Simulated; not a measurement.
Single point with PBEsol, spin-orbit coupling. Cutoff 420 eV, PAW datasets, 9×9×4 Γ-centred k mesh, fermi-dirac filling (width 0.1 eV).

Computed maps in the lattice plane spanned by a (left to right, 4.43 Å, 13 points from zero) and b (bottom to top, 4.43 Å, 13 points from zero), 120° apart, at height 0.250 along c. The fields are smooth PAW ones with compensation charges, not the true ones near nuclei.

Valence density. Digits on a logarithmic scale: 0 up to 0.03 e/Å³, each further digit a factor of 1.6, 9 from 1.3 e/Å³ up:
```
1234667664321
2346799764322
3468999864333
5679999765444
5699999656666
6799997679997
6678766799997
5666657999997
5444569999996
3333469999964
2223469999643
1123467776432
1123556655321
```

Problem. The cell is SrAgAs. Which atoms lie within 0.2 Å of this plane, and where (fractions of a and b)?

Solution. As at (0.33, 0.67), Ag at (0.67, 0.33). The whole cell:
```
As Sr Ag
1.0
     4.43340    0.00000    0.00000
    -2.21670    3.83944    0.00000
     0.00000    0.00000    8.27554
As Sr Ag
2 2 2
Direct
  0.33330 0.66670 0.25000
  0.66660 0.33330 0.75000
  0.00000 0.00000 0.00000
  0.00000 0.00000 0.50000
  0.33330 0.66670 0.75000
  0.66660 0.33330 0.25000
```

The state carries no moments; the state need not be the lowest.

Origin: a known structure type with other elements, at an estimated volume, so it need not be a known compound.

Time and hardware: the run behind this (6 atoms in its input) took 3.8 min of wall time on 2 threads (processor not recorded). The program was a development build.
